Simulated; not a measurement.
ZrSi₂N₄ as a MoSi2N4-type monolayer, relaxed with r2SCAN. The sheet's in-plane cell has a = 3.041 Å, b = 3.041 Å (γ = 120.0°), and its outermost atoms lie 6.88 Å apart along the normal. Around Zr lie 6 N at 2.15 Å; around N lie 1 Si at 1.74 Å and 3 Zr at 2.15 Å; around Si lie 4 N at 1.74–1.82 Å; around N lie 3 Si at 1.82 Å.

```
CELL_PARAMETERS angstrom
3.04085 0.00000 0.00000
-1.52043 2.63346 0.00000
0.00000 0.00000 37.85658
ATOMIC_POSITIONS crystal
Zr 0.00000 0.00000 0.34340
N 0.33333 0.66667 0.37611
N 0.66667 0.33333 0.31069
Si 0.33333 0.66667 0.42206
Si 0.66667 0.33333 0.26474
N 0.66667 0.33333 0.43432
N 0.33333 0.66667 0.25248
```
Two periodic directions, a and b.

4 runs of the program on this cell differ in the functional (and in the settings that go with it). Levels are in eV from each run's valence top; v1 is the last filled band, c1 the first empty one.

Run A, mean stress +3.6 N/m (compression positive):
```tsv
point	v5	v3	v1	c1	c2	c3
Γ	-2.49	-1.28	0.00	2.73	3.53	3.53
M	-2.96	-1.36	-0.40	0.99	3.53	4.04
K	-3.57	-1.22	-0.91	4.35	4.35	4.57
```

Run B, mean stress -1.5 N/m (compression positive):
```tsv
point	v5	v3	v1	c1	c2	c3
Γ	-2.65	-1.37	0.00	4.79	5.51	5.51
M	-3.31	-1.52	-0.47	2.71	5.55	6.15
K	-3.94	-1.41	-1.07	6.38	6.38	6.63
```

Run C, mean stress -1.6 N/m (compression positive):
```tsv
point	v5	v3	v1	c1	c2	c3
Γ	-2.63	-1.36	0.00	4.05	4.77	4.77
M	-3.28	-1.50	-0.46	1.99	4.81	5.40
K	-3.91	-1.38	-1.04	5.63	5.63	5.88
```

Run D, mean stress 0.0 N/m (compression positive):
```tsv
point	v5	v3	v1	c1	c2	c3
Γ	-2.53	-1.28	0.00	3.23	3.90	3.90
M	-3.03	-1.34	-0.41	1.37	4.15	4.66
K	-3.64	-1.23	-0.90	4.78	4.78	5.02
```

Task: Match the runs to PBE, r2SCAN, HSE06, PBE0.

Result: A is PBE, B is PBE0, C is HSE06, D is r2SCAN. In order of the gap: PBE 0.99, r2SCAN 1.37, HSE06 1.99, PBE0 2.71 eV. The stress vanishes for r2SCAN, which relaxed the cell.

No spin polarisation and no zero-point or thermal motion; the cell was built from a prototype and may be hypothetical.

The stress of a hybrid is loosely converged in these runs.

The meshes of the hybrids are coarse, so their gaps aren't converged to the digits shown.

Wall-clock times with 7 atoms in the input: PBE band structure, 5.6 s; r2SCAN single point, 12 s; PBE relaxation, 25 s; r2SCAN relaxation, 39 s; HSE06 single point, 95 s; PBE0 single point, 96 s. They ran on 4 threads of Arm Neoverse V1. Launch command: `dft run input.yaml --threads 4 --pin off --max-ram 5529MiB --backend cpu --events-out ev --progress --plain --runs-dir out`. The times give a sense of scale, and aren't a controlled comparison. The hosts were shared, and the program was a development build.
